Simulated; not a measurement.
## CuO: what relativity and spin–orbit coupling change

```xyz
2
Lattice="2.6368 0.0000 0.0000 0.0000 2.6368 0.0000 0.0000 0.0000 2.6368" Properties=species:S:1:pos:R:3 pbc="T T T"
Cu    0.0000    0.0000    0.0000
O     1.3184    1.3184    1.3184
```

Atoms are numbered in the order listed.

The cell was built from the CsCl type and relaxed in the same program, and has space group Pm-3m; it needn't be a known or the stable phase.

One fixed cell is solved with PBE by full-potential LAPW under different relativistic treatments. Pressure is positive in compression.

Settings: a Γ-centred 12×12×12 k mesh, Fermi–Dirac smearing of 0.08 eV, basis error target 0.25 meV/atom, no spin polarisation.

```
                 setting  P (GPa)  lowest level at Γ above −25 eV, from the valence-band top or, without a gap, the Fermi level (eV)
     scalar-relativistic    -0.02                                                                                             -19.25
        non-relativistic     1.67                                                                                             -19.12
with spin–orbit coupling     0.02                                                                                             -19.25
```

Time and hardware: 3 timed runs behind this (inputs of 2 atoms) needed 19 s to 2.4 min of wall time each, on one thread of Arm Neoverse V2. Launch command: `dft run input.yaml --threads 1 --pin off --max-ram 2048MiB --backend cpu --events-out ev --progress --plain --runs-dir out`. The hosts were shared with other jobs. The program was a development build.
